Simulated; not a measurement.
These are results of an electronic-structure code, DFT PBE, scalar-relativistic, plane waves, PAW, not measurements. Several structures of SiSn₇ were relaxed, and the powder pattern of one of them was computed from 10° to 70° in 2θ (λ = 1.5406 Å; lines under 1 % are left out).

Cu Kα1 powder pattern (kinematic, no thermal factors).
```tsv
2θ (°)	relative intensity
13.60	2
19.28	5
23.67	100
30.70	6
33.72	4
39.13	78
41.61	2
43.97	1
46.24	48
52.59	2
56.53	13
58.44	3
60.30	2
62.14	19
65.71	1
```

Problem. Which structure gives it?
A.

```cif
data_structure
_symmetry_space_group_name_H-M 'P6/mmm'
_symmetry_Int_Tables_number 191
_cell_length_a 6.4198
_cell_length_b 6.4198
_cell_length_c 6.0367
_cell_angle_alpha 90.000
_cell_angle_beta 90.000
_cell_angle_gamma 120.000
_cell_volume 215.46
loop_
_atom_site_label
_atom_site_type_symbol
_atom_site_symmetry_multiplicity
_atom_site_Wyckoff_symbol
_atom_site_fract_x
_atom_site_fract_y
_atom_site_fract_z
_atom_site_occupancy
Si1 Si 1 a 0.00000 0.00000 0.00000 1
Sn1 Sn 3 g 0.50000 0.00000 0.50000 1
Sn2 Sn 1 b 0.00000 0.00000 0.50000 1
Sn3 Sn 3 f 0.50000 0.00000 0.00000 1
```

B.

```cif
data_structure
_symmetry_space_group_name_H-M 'P-43m'
_symmetry_Int_Tables_number 215
_cell_length_a 6.5062
_cell_length_b 6.5062
_cell_length_c 6.5062
_cell_angle_alpha 90.000
_cell_angle_beta 90.000
_cell_angle_gamma 90.000
_cell_volume 275.42
loop_
_atom_site_label
_atom_site_type_symbol
_atom_site_symmetry_multiplicity
_atom_site_Wyckoff_symbol
_atom_site_fract_x
_atom_site_fract_y
_atom_site_fract_z
_atom_site_occupancy
Si1 Si 1 a 0.00000 0.00000 0.00000 1
Sn1 Sn 4 e 0.23858 0.23858 0.23858 1
Sn2 Sn 3 c 0.00000 0.50000 0.50000 1
```

C.

```cif
data_structure
_symmetry_space_group_name_H-M 'Pm-3m'
_symmetry_Int_Tables_number 221
_cell_length_a 6.0676
_cell_length_b 6.0676
_cell_length_c 6.0676
_cell_angle_alpha 90.000
_cell_angle_beta 90.000
_cell_angle_gamma 90.000
_cell_volume 223.38
loop_
_atom_site_label
_atom_site_type_symbol
_atom_site_symmetry_multiplicity
_atom_site_Wyckoff_symbol
_atom_site_fract_x
_atom_site_fract_y
_atom_site_fract_z
_atom_site_occupancy
Si1 Si 1 a 0.00000 0.00000 0.00000 1
Sn1 Sn 3 c 0.00000 0.50000 0.50000 1
Sn2 Sn 3 d 0.50000 0.00000 0.00000 1
Sn3 Sn 1 b 0.50000 0.50000 0.50000 1
```

Solution. B. Its strongest line, at 2θ = 23.67°, has d = λ/(2 sin θ) = 3.756 Å and is the (1 1 1) reflection of the conventional P-43m cell with a = 6.506 Å. The others have their strongest lines at 32.2° (A); 29.4° (C).

The cells needn't be stable.
